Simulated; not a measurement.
Molecular dynamics on a 2×2×1 supercell (16 atoms) of ZnSnN2 (ordering on wurtzite), relaxed with r2SCAN. Forces come from r2SCAN in a plane-wave code: a Langevin thermostat at fixed volume, 1700 K, steps of 3 fs. Computed, non-magnetic; the trajectory is short and the cell small, so nothing here is a converged average. The structure comes from a prototype and may be hypothetical.

```yaml
crystal:
  lattice:
    - [6.7769367386, 1.0e-10, 0.0]
    - [-3.3884683693, 5.8689993754, 0.0]
    - [0.0, 0.0, 5.4645745202]
  atoms:
    - { symbol: Zn, position: [0.1666666667, 0.3333333333, -0.0157691458] }
    - { symbol: Sn, position: [0.3333333333, 0.1666666667, 0.5141018759] }
    - { symbol: "N", position: [0.1666666667, 0.3333333333, 0.3685336929] }
    - { symbol: "N", position: [0.3333333333, 0.1666666667, 0.883133577] }
    - { symbol: Zn, position: [0.1666666667, 0.8333333333, -0.0157691458] }
    - { symbol: Sn, position: [0.3333333333, 0.6666666667, 0.5141018759] }
    - { symbol: "N", position: [0.1666666667, 0.8333333333, 0.3685336929] }
    - { symbol: "N", position: [0.3333333333, 0.6666666667, 0.883133577] }
    - { symbol: Zn, position: [0.6666666667, 0.3333333333, -0.0157691458] }
    - { symbol: Sn, position: [0.8333333333, 0.1666666667, 0.5141018759] }
    - { symbol: "N", position: [0.6666666667, 0.3333333333, 0.3685336929] }
    - { symbol: "N", position: [0.8333333333, 0.1666666667, 0.883133577] }
    - { symbol: Zn, position: [0.6666666667, 0.8333333333, -0.0157691458] }
    - { symbol: Sn, position: [0.8333333333, 0.6666666667, 0.5141018759] }
    - { symbol: "N", position: [0.6666666667, 0.8333333333, 0.3685336929] }
    - { symbol: "N", position: [0.8333333333, 0.6666666667, 0.883133577] }
kpoints:
  mp_grid: { grid: [3, 3, 2] }
hamiltonian:
  xc: r2scan
scf:
  occupations: { method: fermi_dirac, width: 0.146 }
md:
  ensemble: nvt_langevin
  temperature: 1700
  timestep: 3.0
  n_steps: 30
  initial_velocities: maxwell_boltzmann
  seed: 2339
```

Command: `dft run input.yaml --threads 4 --pin off --max-ram 3686MiB --backend cpu --events-out ev --progress --plain --runs-dir out`. It ended after 7.6 min on 4 threads of Arm Neoverse N1, on a shared host, load about 0.9 per core; peak host memory 1.4 GiB.

| step | t (fs) | T (K) | free energy F from step 0 (meV/atom) | kinetic energy (meV/atom) | largest force (eV/Å) |
| --- | --- | --- | --- | --- | --- |
| 0 | 0 | 1594 | 0.0 | 206.0 | 0.09 |
| 1 | 3 | 1633 | 9.1 | 211.1 | 1.16 |
| 2 | 6 | 1206 | 32.5 | 155.9 | 2.34 |
| 3 | 9 | 1127 | 59.9 | 145.6 | 3.44 |
| 4 | 12 | 977 | 83.1 | 126.3 | 3.94 |
| 5 | 15 | 906 | 95.9 | 117.1 | 4.08 |
| 6 | 18 | 952 | 97.6 | 123.0 | 3.89 |
| 7 | 21 | 985 | 93.3 | 127.3 | 3.57 |
| 8 | 24 | 1071 | 88.3 | 138.5 | 3.19 |
| 9 | 27 | 1228 | 85.0 | 158.8 | 2.61 |
| 10 | 30 | 1247 | 89.5 | 161.2 | 2.67 |
| 11 | 33 | 1105 | 103.5 | 142.8 | 2.72 |
| 12 | 36 | 1092 | 123.6 | 141.2 | 3.10 |
| 13 | 39 | 1029 | 146.8 | 133.1 | 3.23 |
| 14 | 42 | 962 | 169.7 | 124.3 | 3.90 |
| 15 | 45 | 853 | 185.6 | 110.3 | 4.23 |
| 16 | 48 | 852 | 185.8 | 110.2 | 4.37 |
| 17 | 51 | 978 | 171.8 | 126.5 | 4.35 |
| 18 | 54 | 1128 | 150.7 | 145.8 | 3.43 |
| 19 | 57 | 1296 | 133.5 | 167.5 | 3.08 |
| 20 | 60 | 1317 | 128.8 | 170.3 | 3.25 |
| 21 | 63 | 1228 | 136.7 | 158.7 | 3.87 |

The temperature starts at 1594 K, is lowest at step 16 (852 K, 48 fs) and ends at 1228 K. The thermostat hasn't had time to restore it. The atoms start on their lattice sites with kinetic energy alone, so much of it first passes into potential energy. By the last step the atoms have moved 0.21 Å in the root mean square, the drift of the whole cell taken out, 0.36 Å at most. The job's limit cut the run after 21 of 30 steps.

Positions (Å) and forces (eV/Å) at step 21:
```
Zn  -0.038   2.155  -0.134    -0.780  -0.387   1.010
Sn   1.317   1.003   2.992     3.186  -0.398  -0.939
N   -0.245   2.010   2.059     1.294   1.257  -0.570
N    1.515   1.022   4.987     0.785  -0.201  -0.249
Zn  -1.734   4.889  -0.232     0.245   0.241   1.386
Sn  -0.040   4.012   2.880     1.207  -0.670   0.252
N   -1.643   4.945   2.161    -2.140   0.061  -0.673
N    0.098   4.089   4.892    -0.583  -0.504   0.196
Zn   3.496   1.778   0.132    -1.277   0.659  -0.916
Sn   5.111   0.850   2.836    -3.238   1.399   1.603
N    3.171   1.811   2.098     0.681  -0.819   0.515
N    5.038   0.915   4.858     1.128   0.068   0.173
Zn   1.853   4.836   0.169    -0.273   0.312  -1.198
Sn   3.487   3.677   2.812    -0.616   1.664   1.590
N    1.773   4.859   2.208     0.231  -2.069  -1.173
N    3.425   3.823   4.943     0.150  -0.613  -1.006
```
